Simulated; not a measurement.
Two free-standing sheets computed with a PAW code: PbS2 (2H monolayer, relaxed with r2SCAN, a = 3.726 Å); ZrS2 (1T monolayer, relaxed with r2SCAN, a = 3.693 Å). These are one-electron levels of isolated sheets against the vacuum level; interface dipoles and quasiparticle corrections are left out. Computed values alone, no measurements; non-magnetic cells, some hypothetical.

| level | PbS2 valence top (eV) | PbS2 conduction bottom (eV) | ZrS2 valence top (eV) | ZrS2 conduction bottom (eV) |
| --- | --- | --- | --- | --- |
| r2SCAN | -6.82 | -6.50 | -6.82 | -5.23 |
| HSE06 | -7.08 | -6.35 | -7.13 | -5.06 |
| HSE06+SOC | -7.01 | -6.30 | -7.08 | -5.06 |
| PBE0 | -7.45 | -6.02 | -7.48 | -4.72 |

Question: Work out the band offsets of the pair with HSE06+SOC.

Answer: Valence offset: -7.01 − (-7.08) = 0.07 eV, with PbS2 on top. Conduction offset: |-6.30 − (-5.06)| = 1.24 eV, with PbS2 lower.

Question: Which type of alignment is that, and where do carriers collect?

Answer: Type I: both edges of PbS2 lie inside the gap of ZrS2, so electrons and holes collect in PbS2. One offset is under 0.1 eV, so the type isn't safe. The levels disagree: r2SCAN type II, HSE06 type I, HSE06+SOC type I, PBE0 type I.

Question: What is the lattice mismatch?

Answer: (3.693 − 3.726)/3.726 = -0.9 %, small enough for a commensurate stack with little strain.

Question: Do the edges of ZrS2 straddle the water redox levels at pH 0, −4.44 and −5.67 eV?

Answer: The conduction bottom, -5.06 eV, lies 0.62 eV below H⁺/H₂, and the valence top, -7.08 eV, 1.41 eV below O₂/H₂O: no.

Only the levels marked +SOC include spin-orbit coupling.

The meshes of the hybrids are coarse, so their gaps aren't converged to the digits shown.

Time and hardware: 14 timed runs behind this (inputs of 3 atoms) took 4.4 to 83 s of wall time each (median 25 s), on 2 threads of AMD EPYC 7R13 (Zen 3), plus one NVIDIA H100 GPU for 10 of the runs. For example: PBE band structure (2 runs), 4.4 to 8.1 s each on 2 threads; PBE0 single point (2 runs), 25 to 41 s each on one NVIDIA H100 GPU, with 2 threads. This isn't a like-for-like benchmark. The hosts were shared, and the program was a development build.
